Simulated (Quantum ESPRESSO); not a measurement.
# Ca2Be4W under changes of volume

One of the cells (14.667 Å³/atom); the others are scaled copies at fixed shape and fractional positions:

```
Ca Be W
1.0
    -2.40314    2.40314    4.44438
     2.40314   -2.40314    4.44438
     2.40314    2.40314   -4.44438
Ca Be W
2 4 1
Direct
  0.00000 0.50000 0.50000
  0.50000 0.00000 0.50000
  0.35700 0.35700 0.47620
  0.64300 0.11920 0.00000
  0.88080 0.88080 0.52380
  0.11920 0.64300 0.00000
  0.00000 0.00000 0.00000
```

The cell was built by a generator and needn't be a form met in nature.

* Program: Quantum ESPRESSO 7.5
* Functional: Q2D
* Potentials or basis: GBRV 1.5 PBE
* Cutoff: 612 eV
* Density cutoff: 4898 eV
* k mesh: 6 × 6 × 6
* Occupations: gaussian, width 0.1 eV
* Spin: no spin polarisation

```csv
volume (Å³/atom),energy over the lowest point (meV/atom),pressure (GPa),largest force (eV/Å)
13.787,620.11,66.3,9.578
14.080,501.34,62.6,9.223
14.373,389.19,59.1,8.880
14.667,?,?,?
14.960,183.34,52.6,8.209
15.253,89.03,49.6,7.899
15.547,0.00,46.8,7.599
```

Q: What does the run at 14.667 Å³/atom give?

A: Energy over the lowest point 283.33 meV/atom; pressure 55.8 GPa; largest force 8.547 eV/Å.

Worked out: A Birch-Murnaghan fit of order 3 (a polynomial in V^(-2/3)) to the other rows has no minimum within the range. It gives 283.08 meV/atom at 14.667 Å³/atom, against the run's 283.33, and -dE/dV = 56.2 GPa, against 55.8.

Energies are extrapolated to zero smearing.

Caveats: the potentials were made for another functional, which shifts forces and pressure; the cell as given lies far from equilibrium (some runs).

Run times: 7 timed runs behind this (Q2D single point; inputs of 7 atoms) took 78 s to 1.8 min of wall time each (median 89 s), on one thread of Intel Xeon 6975P-C (Granite Rapids). Launch command: `OMP_NUM_THREADS=1 pw.x -in pw.in > pw.out`. The hosts were shared with other jobs, which can slow a run.
